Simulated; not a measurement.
# CuCl: a single-point run

Wanted: a converged single-point run for CuCl, and a check of what comes out. The structure is shown as the input types it. The cell is built on a prototype (rocksalt) and needn't be the phase found in nature.

Program: an electronic-structure code. Level of theory: density functional or hybrid calculation with the settings of its input, plane waves (as first typed). These are calculated values, not measurements.

1 further run of the same task is left out (it didn't finish).

## 1. Starting point

It takes space group Fm-3m (No. 225, cubic). Conventional cell: a = 5.082 Å, b = 5.082 Å, c = 5.082 Å, α = 90.00°, β = 90.00°, γ = 90.00°. Cu (site symmetry m-3m) is surrounded by 6 Cl at 2.54 Å. Cl (site symmetry m-3m) has 6 Cu at 2.54 Å as nearest neighbours.

Coordinates:

```cif
data_structure
_symmetry_space_group_name_H-M 'Fm-3m'
_symmetry_Int_Tables_number 225
_cell_length_a 5.0815
_cell_length_b 5.0815
_cell_length_c 5.0815
_cell_angle_alpha 90.000
_cell_angle_beta 90.000
_cell_angle_gamma 90.000
_cell_volume 131.22
loop_
_atom_site_label
_atom_site_type_symbol
_atom_site_symmetry_multiplicity
_atom_site_Wyckoff_symbol
_atom_site_fract_x
_atom_site_fract_y
_atom_site_fract_z
_atom_site_occupancy
Cu1 Cu 4 a 0.00000 0.00000 0.00000 1
Cl1 Cl 4 b 0.50000 0.00000 0.00000 1
```

## 2. Running it

Contents of input.yaml:

```yaml
crystal:
  lattice:
    - [0.0, 2.540771917, 2.540771917]
    - [2.540771917, 0.0, 2.540771917]
    - [2.540771917, 2.540771917, 0.0]
  atoms:
    - { symbol: Cu, position: [0.0, 0.0, 0.0] }
    - { symbol: Cl, position: [0.5, 0.5, 0.5] }
kpoints:
  mp_grid: { grid: [6, 6, 6] }
hamiltonian:
  xc: pbesol
scf:
  occupations: { method: methfessel_paxton, width: 1.5 }
  n_extra_bands: 4
output:
  forces: true
  stress: true
  eigenvalues: true
```

On the command line:

```
> dft run input.yaml --threads 4 --pin off --max-ram 3686MiB --backend cpu --events-out ev --progress --plain --runs-dir out
```

**Question.** How will this run end, and is anything wrong with its input?

The run converged and reported no error. That alone doesn't make the input a sound one.

Look at the input: scf.occupations.method is methfessel_paxton; scf.occupations.width is 1.5. Occupations are smeared over electronvolts, wider than many features of the bands.

The test: delete scf.occupations.width (the default then holds) and set scf.occupations.method to fixed.

Timing: of two timed runs behind this (inputs of 2 atoms), the shorter needed 1.1 s of wall time and the longer 1.4 s, on 4 threads (processor not recorded). Of these: PBEsol single point, 1.4 s. The program was a development build.
